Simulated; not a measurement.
An input:

```yaml
crystal:
  lattice:
    - [4.6158918673, 0.0, 0.0]
    - [-2.3079459336, 3.9974796182, 0.0]
    - [0.0, 0.0, 2.7644274508]
  atoms:
    - { symbol: Ag, position: [0.0, 0.0, 0.0] }
    - { symbol: Ag, position: [0.3333333333, 0.6666666667, 0.5] }
    - { symbol: Ag, position: [0.6666666667, 0.3333333333, 0.5] }
hamiltonian:
  xc: lda
  pseudopotentials:
    kind: paw
    paw:
      Ag: "pseudopotentials/Ag.paw"
basis:
  ecutwfc: 420
  fft_grid_basis: typed
kpoints:
  mp_grid: { grid: [9, 9, 13], shift: [0, 0, 0] }
magnetization:
  spin_polarized: false
scf:
  occupations: { method: fermi_dirac, width: 0.1 }
  lower_state_search: "off"
output:
  stress: true
```

and its output:

```
Warning: the record states the generating functional pbe (its physics header spells it `PBE`), which answers neither for hamiltonian.xc's functional nor for the lda family's — results may be inconsistent (PPs are generated against a specific XC)
Engine: dft, aarch64-unknown-linux-gnu
Pseudopotentials: kind: paw
Pseudopotential: Ag, paw, valence charge 19, recommended cutoff 420 eV (normal) 
Functional definition: SPW92
  exchange = slater_x
  correlation = pw_c
Crystal: 3 atoms, lattice volume = 51.009 Å³
Basis set: ecut = 420 eV, 975 PW (Γ)
Bands: 33, of which v1, the nominal top of the filled ones, is band 29 counted from 1 (28 counted from 0)
Symmetry: 24 space group operations
Space group: P6/mmm (ITA 191), of the structure as read, at distance tolerance 3.7e-5 Å
k-points: 84 of 1053
Non-local potential: Ag, projectors of the file, l = 0: 3, l = 1: 2, l = 2: 2, l = 3: 1
PAW form: soft (Blöchl's): semilocal exchange-correlation on the pseudo side does not see the compensation charge
PAW frozen core: Ag, regenerated for the run's functional, and the local potential with it (the file was generated under x = pbe(κ = 0.804, μ = 0.2195149727645171), c = pbe(β = 0.06672455060314922))
PAW one-centre angular grid: Ag, 590 points (default); XC on 64 Gauss nodes
Initial density: superposition of atomic densities (neutral atoms: chi_scale 0, normalization atom), corrected by the library's trained network
Initial wavefunctions: pseudopotential atomic-orbital guess
Functional: x = slater, c = lda
SCF iter   1: F=—  HF=-22374.221816 eV  |F-HF|=—  |Δ(HF+E_count)|=         —  Δρ=1.41e-2  dr2=8.55e-2  ethr=1.77e-3  ⟨swp⟩=4.8  Hψ=8925  notcnv=0
SCF iter   2: F=—  HF=-22374.198745 eV  |F-HF|=—  |Δ(HF+E_count)|=   2.31e-2  Δρ=4.41e-3  dr2=5.87e-3  ethr=1.50e-4  ⟨swp⟩=2.4  Hψ=5029  notcnv=0  defer=2
SCF iter   3: F=—  HF=-22374.196960 eV  |F-HF|=—  |Δ(HF+E_count)|=   1.78e-3  Δρ=1.72e-3  dr2=5.05e-4  ethr=1.03e-5  ⟨swp⟩=2.2  Hψ=3672  notcnv=0  defer=3
SCF iter   4: F=—  HF=-22374.196850 eV  |F-HF|=—  |Δ(HF+E_count)|=   1.10e-4  Δρ=1.56e-4  dr2=6.87e-6  ethr=8.86e-7  ⟨swp⟩=2.2  Hψ=4715  notcnv=0  defer=3
SCF iter   5: F=—  HF=-22374.196871 eV  |F-HF|=—  |Δ(HF+E_count)|=   2.02e-5  Δρ=3.00e-5  dr2=7.58e-7  ethr=1.21e-8  ⟨swp⟩=2.0  Hψ=5138  notcnv=0  defer=3
SCF iter   6: F=—  HF=-22374.196870 eV  |F-HF|=—  |Δ(HF+E_count)|=   1.48e-7  Δρ=1.59e-5  dr2=1.21e-7  ethr=1.75e-10  ⟨swp⟩=4.1  Hψ=9299  notcnv=0
SCF iter   7: F=-22374.196870 eV  HF=-22374.196870 eV  |F-HF|=5.13e-9  |Δ(HF+E_count)|=   3.72e-8  Δρ=2.78e-6  dr2=7.00e-9  ethr=1.75e-10  ⟨swp⟩=4.0  Hψ=8589  notcnv=0
SCF 1 converged in 7 iterations: F = -22374.196870 eV  dr2 = 7.00e-9
SCF converged after 7 iterations
Free energy (F): -22374.196870 eV
Harris-Foulkes:  -22374.196870 eV  (|F-HF|=5.13e-9)
Internal energy: -22374.169120 eV  (E = F + TS)
E sigma→0 (E₀):  -22374.182995 eV
Entropy (-TS):   -0.027751 eV (-9.250 meV/atom)
Fermi energy:    17.005650 eV
--- Per-component energies (eV) ---
  E_band       = -718.040446
  E_kinetic    = 1583.042649
  E_local      = -6606.957196  (includes V_loc(G=0)·N_el)
  E_nonlocal   = 259.338756
  E_hartree    = 2995.142201
  E_xc         = -551.397138
  E_vxc        = -704.275794  (∫ρ·V_xc dr)
  E_paw        = -11310.796640  (= ΣΔE_a)
  E_vpaw       = -1239.472149  (= ΣTr[D̂ρ^β])
  E_aug_tail   = 0.000774  (compensation charges beyond the density's cutoff)
  E_ewald      = -8744.716948
  E_core_change = 2.174422  (= ΣΔE_core)
  E_smearing   = -0.027751  (= −TS)
  E_closure    = 0.000000  (closes the sum)
  Σ components = -22374.196870   (vs F -22374.196870, Δ=0.00e0)
--- Stress (GPa, compression-positive) ---
       -4.525831      -0.000000       0.000000
       -0.000000      -4.525831      -0.000000
        0.000000      -0.000000      -4.866032
  P = ⅓ Tr σ = -4.6392 GPa (-46.392 kbar)
```

Run time: the run behind this (3 atoms in its input) took 2.9 s (wall time) on 2 threads of Arm Neoverse V2. The host was shared, and the program was a development build.
